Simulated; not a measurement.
In YbS (rock salt type) the Yb atom of the primitive cell, with all its periodic images, is moved by 0.06 Å along [111].

```
Yb S
1.0
     0.00000    2.84000    2.84000
     2.84000    0.00000    2.84000
     2.84000    2.84000    0.00000
Yb S
1 1
Direct
  0.00610 0.00610 0.00610
  0.50000 0.50000 0.50000
```

Theory: HSE06, plane waves, all-electron PAW datasets generated for the crystal, point nucleus.

Cutoff 340 eV; exchange singularity: Wigner-Seitz; k-mesh 4×4×4 Γ-centred; Fermi–Dirac smearing of 0.05 eV; no spin polarisation; no spin–orbit coupling.

Q: What force results?

A: The force on it along the displacement is -0.2032 eV/Å, a force constant of 3.39 eV/Å².

| atom | Fx (eV/Å) | Fy (eV/Å) | Fz (eV/Å) |
| --- | --- | --- | --- |
| Yb1 | -0.1173 | -0.1173 | -0.1173 |
| S2 | 0.1173 | 0.1173 | 0.1173 |

The k-mesh is modest, so these values aren't fully converged in k.
